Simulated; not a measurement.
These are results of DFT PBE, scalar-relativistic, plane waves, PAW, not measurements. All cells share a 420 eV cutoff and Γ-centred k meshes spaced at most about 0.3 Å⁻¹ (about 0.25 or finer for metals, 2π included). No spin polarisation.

Temperature and zero-point effects are left out.

Two forms of ScBiTe3S were relaxed alike.

A.

```yaml
crystal:
  lattice:
    - [5.92523, 0.00000, 0.00000]
    - [0.00000, 5.92523, 0.00000]
    - [0.00000, 0.00000, 5.58054]
  atoms:
    - { symbol: Sc, position: [0.00000, 0.00000, 0.00000] }
    - { symbol: Bi, position: [0.00000, 0.00000, 0.50000] }
    - { symbol: Te, position: [0.00000, 0.50000, 0.00000] }
    - { symbol: Te, position: [0.50000, 0.00000, 0.00000] }
    - { symbol: Te, position: [0.50000, 0.50000, 0.00000] }
    - { symbol: S, position: [0.50000, 0.50000, 0.50000] }
```

B.

```yaml
crystal:
  lattice:
    - [6.13771, 0.00000, 0.00000]
    - [-3.06885, 5.31541, 0.00000]
    - [0.00000, 0.00000, 5.50067]
  atoms:
    - { symbol: Sc, position: [0.66667, 0.33333, 0.00000] }
    - { symbol: Bi, position: [0.33333, 0.66667, 0.00000] }
    - { symbol: Te, position: [0.67165, 0.83583, 0.50000] }
    - { symbol: Te, position: [0.16417, 0.83583, 0.50000] }
    - { symbol: Te, position: [0.16417, 0.32835, 0.50000] }
    - { symbol: S, position: [0.00000, 0.00000, 0.00000] }
```

**Question.** Which form is favoured at zero pressure, and by what margin per atom?

**Answer.** A is lower, by 0.37 eV/atom. A has space group P4/mmm (No. 123), 32.7 Å³/atom and no gap on its mesh; B has space group P-6m2 (No. 187), 29.9 Å³/atom and no gap. The shortest distance is 2.79 Å (Sc–Bi and Te–S) in A and 3.02 Å (Te–Te) in B. A and B both hold Te–Te nets. The lower one is the more open, so pressure narrows the difference. In A, Sc has 2 Bi at 2.79 Å and 4 Te at 2.96 Å; Bi is surrounded by 2 Sc at 2.79 Å; Te on a site of symmetry mmm has 2 Sc at 2.96 Å and 2 Te at 2.96 Å; around S lie 2 Te at 2.79 Å; 1 more site not described. In B, around Sc lie 3 Bi at 3.54 Å and 3 S at 3.54 Å; Bi is surrounded by 6 Te at 3.29 Å, 3 Sc at 3.54 Å and 3 S at 3.54 Å; Te is surrounded by 4 Te at 3.02–3.11 Å, 2 S at 3.26 Å and 2 Bi at 3.29 Å; S is surrounded by 6 Te at 3.26 Å, 3 Bi at 3.54 Å and 3 Sc at 3.54 Å. Both come from invented guesses.

These runs have no spin–orbit coupling, which can matter for Bi and Te. Cells relaxed within their symmetry can be saddle points.
